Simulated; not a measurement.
**Which of these structures of MgSe lies lowest?**

These are results of DFT, PBE, all-electron LAPW, scalar-relativistic, not measurements.

Each cell is taken as listed (from a database or a relaxation; residual pressures are under 0.6 GPa and forces under 0.08 eV/Å), on meshes of about 0.2 Å⁻¹ spacing; energies are extrapolated to zero smearing, with no zero-point or thermal terms. Other structures, the observed one among them, may be missing from this set and lie lower. No run is spin-polarised.

Q: Order the structures by energy per atom, lowest first, and give the differences.
A.
```cif
data_structure
_symmetry_space_group_name_H-M 'Fm-3m'
_symmetry_Int_Tables_number 225
_cell_length_a 5.5082
_cell_length_b 5.5082
_cell_length_c 5.5082
_cell_angle_alpha 90.000
_cell_angle_beta 90.000
_cell_angle_gamma 90.000
_cell_volume 167.12
loop_
_atom_site_label
_atom_site_type_symbol
_atom_site_symmetry_multiplicity
_atom_site_Wyckoff_symbol
_atom_site_fract_x
_atom_site_fract_y
_atom_site_fract_z
_atom_site_occupancy
Mg1 Mg 4 a 0.00000 0.00000 0.00000 1
Se1 Se 4 b 0.50000 0.00000 0.00000 1
```
(rocksalt type, relaxed by us; 11×11×11 mesh on the primitive cell, smearing 0.03 eV, P = 0.0 GPa)
B.
Space group F-43m (No. 216). a = 5.996 Å, b = 5.996 Å, c = 5.996 Å, α = 90.00°, β = 90.00°, γ = 90.00°
```json
{"atom": "Mg", "site": "4a", "symmetry": "-43m", "x": "0.0000", "y": "0.0000", "z": "0.0000"}
{"atom": "Se", "site": "4d", "symmetry": "-43m", "x": "0.2500", "y": "0.2500", "z": "0.7500"}
```
(zincblende type, relaxed by us; 10×10×10 mesh on the primitive cell, smearing 0.03 eV, P = 0.0 GPa)

A: B (0 meV/atom), A (13 meV/atom).

Of two timed runs behind this (inputs of 2 atoms), the shorter took 9.4 s of wall time and the longer 19 s, on one thread of Arm Neoverse V2 (where recorded). Launch command of the longer: `dft run input.yaml --threads 1 --pin off --max-ram 2048MiB --backend cpu --events-out ev --progress --plain --runs-dir out`. Some hosts were shared, and the program was a development build.
